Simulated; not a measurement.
## HgPt: forces and stress of a distorted cell

This is HgPt placed on the sites of the zinc-blende structure (a generated, not necessarily known, phase), then sheared and rattled.

Theory: DFT, PBE, all-electron full-potential LAPW, scalar-relativistic, point nucleus. 2×2×2 (half-step shift) k-points (coarse, not zone-converged), Fermi–Dirac occupations at kT = 0.15 eV. In metals such a mesh can move stress, forces and moments by their own size. On this fcc-type cell the shift lowers the mesh's symmetry. No spin polarisation. Labels count atoms in the order given.

```
Hg Pt
1.0
    -3.06145   -0.03756    3.05903
     0.03062    2.99930    3.05209
    -3.06470    3.00949   -0.04081
Hg Pt
1 1
Cartesian
  -1.6077 3.3558 3.8018
  -3.1812 4.8286 5.3211
```

Task: Predict the output of the run.

Result: 
Forces (eV/Å): Hg1 (-0.453, 0.089, 0.257); Pt2 (0.453, -0.089, -0.257).

Stress xx yy zz yz xz xy in GPa, positive in compression: 1.39 1.28 1.33 -4.03 2.01 2.98.

```yaml
All-electron_free_energy_E_−_TS_its_zero_hangs_on_the_relativistic_scheme_and_nucleus: -1035017.201 eV
Pressure: 1.33 GPa
Largest_force: 0.529 eV/Å
```

Task: The same cell and mesh under r2SCAN by all-electron PAW datasets generated for the cell without frozen cores, scalar-relativistic, point nucleus: what changes?

Result: Compared with PBE, the pressure drops by 2.66 GPa to -1.33 GPa, and the forces move by 0.082 eV/Å (r.m.s. over the atoms).

| atom | Fx (eV/Å) | Fy (eV/Å) | Fz (eV/Å) |
| --- | --- | --- | --- |
| Hg1 | -0.491 | 0.146 | 0.303 |
| Pt2 | 0.491 | -0.146 | -0.303 |

Task: Now LDA (PW92) by all-electron full-potential LAPW, scalar-relativistic, point nucleus at the same geometry. How do the results move?

Result: Compared with PBE, the pressure falls by 6.28 GPa to -4.95 GPa, and the forces move by 0.023 eV/Å (r.m.s. over the atoms).
